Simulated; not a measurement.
RbCl built on the rocksalt prototype, relaxed with r2SCAN in a PAW code. It is cubic, Fm-3m (No. 225); a = 6.612 Å in the conventional setting, 36.13 Å³ an atom. Rb is surrounded by 6 Cl at 3.31 Å; Cl is surrounded by 6 Rb at 3.31 Å.

The axes x, y and z are those of this cell:
```
Rb Cl
1.0
     0.00000    3.30581    3.30581
     3.30581    0.00000    3.30581
     3.30581    3.30581    0.00000
Rb Cl
1 1
Direct
  0.00000 0.00000 0.00000
  0.50000 0.50000 0.50000
```

Unstrained: PBE gives a direct gap of 4.957 eV at Γ. The r2SCAN gap is direct at Γ: 5.556 eV. With HSE06 the gap is 6.250 eV and direct, at Γ. Meshes: PBE 6×6×6, r2SCAN 6×6×6, HSE06 4×4×4. Strains are changes of length per length, and xy shears are angles. After each strain the atoms were relaxed again with r2SCAN within the symmetry that the strain leaves, so tilts or polar shifts that break it weren't tested; points keep the names that they have in the unstrained zone. (Simulation; spin polarisation is off.)

Problem. Estimate what xy shear, engineering strain (angle) -2.11 % does to the gap.

Solution. PBE: the gap goes from 4.957 to 4.942 eV (-0.015 eV); with r2SCAN the top three valence levels at Γ, degenerate before, become 1+1+1 from the top over 27 meV. r2SCAN: the gap goes from 5.556 to 5.541 eV (-0.015 eV). HSE06: the gap goes from 6.250 to 6.234 eV (-0.016 eV). The r2SCAN energy rises by 0.2 meV an atom.

Problem. Apply epitaxial -5.7 % in the xy plane, free normal strain +1.68 %. How far does the gap move, against the unstrained cell?

Solution. PBE: the gap goes from 4.957 to 5.209 eV (+0.252 eV); with r2SCAN the top three valence levels at Γ, degenerate before, become 2+1 from the top over 137 meV. r2SCAN: the gap goes from 5.556 to 5.803 eV (+0.247 eV). HSE06: the gap goes from 6.250 to 6.523 eV (+0.273 eV). The r2SCAN energy rises by 43.0 meV an atom.

Problem. Estimate what uniaxial -3.72 % along z, other directions held does to the gap.

Solution. PBE: the gap goes from 4.957 to 5.031 eV (+0.074 eV); with r2SCAN the top three valence levels at Γ, degenerate before, become 1+2 from the top over 65 meV. r2SCAN: the gap goes from 5.556 to 5.627 eV (+0.071 eV). HSE06: the gap goes from 6.250 to 6.333 eV (+0.083 eV). The r2SCAN energy rises by 7.8 meV an atom.

The meshes of the hybrids are coarse, so their gaps aren't converged to the digits shown.

The splittings at Γ are without spin-orbit coupling, which regroups them where it is of like size or larger.

Wall times with 2 atoms in the input: PBE single point (4 runs), 0.65 to 0.91 s each; r2SCAN single point (4 runs), 1.7 to 2.3 s each; HSE06 single point (4 runs), 9.4 to 16 s each. They ran on 2 to 4 threads of AMD EPYC 7R13 (Zen 3), where recorded. Launch command of the longest: `dft run input.yaml --threads 2 --pin off --max-ram 2211MiB --backend cpu --events-out ev --progress --plain --runs-dir out`. The times give a sense of scale, and aren't a controlled comparison. Some hosts were shared, and the program was a development build.
